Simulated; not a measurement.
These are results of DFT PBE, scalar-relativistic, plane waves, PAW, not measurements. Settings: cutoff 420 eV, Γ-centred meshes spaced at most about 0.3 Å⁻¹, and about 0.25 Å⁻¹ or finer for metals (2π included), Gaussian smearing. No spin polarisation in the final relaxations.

All energies are static (0 K, no zero-point motion).

Two relaxed structures of Be2Cd2S:

A.

```yaml
crystal:
  lattice:
    - [-2.83702, 2.83702, 2.94646]
    - [2.83702, -2.83702, 2.94646]
    - [2.83702, 2.83702, -2.94646]
  atoms:
    - { symbol: Be, position: [0.67051, 0.67051, 0.00000] }
    - { symbol: Be, position: [0.32949, 0.32949, 0.00000] }
    - { symbol: Cd, position: [0.50000, 0.00000, 0.50000] }
    - { symbol: Cd, position: [0.00000, 0.50000, 0.50000] }
    - { symbol: S, position: [0.00000, 0.00000, 0.00000] }
```

B.

```yaml
crystal:
  lattice:
    - [3.67255, 0.00000, 0.00000]
    - [-1.83628, 3.18052, 0.00000]
    - [0.00000, 0.00000, 7.53781]
  atoms:
    - { symbol: Be, position: [0.33333, 0.66667, 0.54909] }
    - { symbol: Be, position: [0.66667, 0.33333, 0.45091] }
    - { symbol: Cd, position: [0.33333, 0.66667, 0.22394] }
    - { symbol: Cd, position: [0.66667, 0.33333, 0.77606] }
    - { symbol: S, position: [0.00000, 0.00000, 0.00000] }
```

Task: Which would you expect to be lower, and how large is the difference?

Result: A is lower, by 18 meV/atom. A has space group I4/mmm (No. 139), 19.0 Å³/atom and no gap on its mesh; B has space group P-3m1 (No. 164), 17.6 Å³/atom and no gap. Counting Be or Cd atoms around S (for each partner element, those within 1.25 times its shortest distance or 1.15 times the sum of covalent radii, where it is the nearest in units of that sum or under 1.3; a plus sign parts groups by distance over the sum of covalent radii), A has S 2+4 and B has S 6. The lower one is the more open, so pressure narrows the difference. Even the lower one lies +0.24 eV/atom against the reference forms of the elements (uncorrected), so neither is stable at this level. In A, around Be lie 1 S at 1.94 Å, 1 Be at 2.01 Å, 4 Cd at 3.01 Å and 4 Cd at 3.44 Å; Cd is surrounded by 2 S at 2.84 Å, 2 Cd at 2.95 Å, 4 Be at 3.01 Å and 4 Be at 3.44 Å; S has 2 Be at 1.94 Å and 4 Cd at 2.84 Å. In B, Be has 3 Be at 2.25 Å, 1 Cd at 2.45 Å and 3 Cd at 2.72 Å; around Cd lie 1 Be at 2.45 Å, 3 S at 2.71 Å and 3 Be at 2.72 Å; S is surrounded by 6 Cd at 2.71 Å. Both come from invented guesses. A third cell relaxed alike, in P4mm, lies 0.32 eV/atom below the lower of the two.

Cells relaxed within their symmetry can be saddle points.

Cost: 3 of the runs behind this (PBE cell relaxation; inputs of 5 atoms) took 34 to 59 s of wall time each, on one thread of Intel Xeon 6975P-C (Granite Rapids). Launch command: `dft run input.yaml --threads 1 --pin off --max-ram 2560MiB --backend cpu --events-out ev --progress --plain --runs-dir out`. The hosts were shared, so the times are rough. The program was a development build.
